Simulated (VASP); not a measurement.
# GeH: single point with PBE

Crystal: GeH.

```
Ge H
1.0
     4.07016    0.00000    0.00000
    -2.03508    3.52486    0.00000
     0.00000    0.00000    5.66001
Ge H
2 2
Direct
  0.33333 0.66667 0.56480
  0.66667 0.33333 0.43520
  0.33333 0.66667 0.83863
  0.66667 0.33333 0.16137
```

Measurements of this composition are mostly on another form, of space group No. 186.

```json
{
  "Program": "VASP 6.6.1",
  "Task": "single point",
  "Functional": "PBE",
  "Potentials or basis": "VASP PAW PBE potentials, release 64 (Ge_d, H)",
  "Cutoff": "520 eV",
  "k mesh": "6 × 6 × 4",
  "Occupations": "gaussian, width 0.05 eV",
  "Spin": "no spin polarisation"
}
```

```yaml
Pressure: 0.0 GPa
Largest_force: 0.007 eV/Å
Band_gap_on_the_k_mesh: 0.84 eV, direct
```

Forces on the atoms (eV/Å):
```
Ge   0.000  0.000  0.001
Ge   0.000  0.000 -0.001
H    0.000  0.000 -0.007
H    0.000  0.000  0.007
```

Levels at points of the mesh, in eV from the valence-band top:
```
           k point  band 11  band 12  band 13  band 14  band 15  band 16  band 17  band 18  band 19  band 20
(0.00, 0.00, 0.00)   -11.09    -5.92    -2.93    -0.02    -0.02     1.16     4.12     4.12     5.35     5.46
(0.50, 0.00, 0.00)    -9.27    -7.67    -3.36    -2.75    -1.51     1.89     3.41     4.03     6.94     8.24
(0.00, 0.00, 0.50)   -11.02    -6.48    -1.90     0.00     0.00     0.84     4.14     4.14     4.16     8.04
(0.50, 0.00, 0.50)    -9.21    -7.67    -3.80    -2.82    -1.48     1.97     4.38     5.75     6.28     7.65
```

Run time: 25 s on 1 thread of Intel(R) Xeon(R) 6975P-C (Granite Rapids), on a shared host, peak memory 0.19 GiB.

A k mesh can miss the band edges. A hybrid or GW would open this gap; PBE tends to underestimate it.
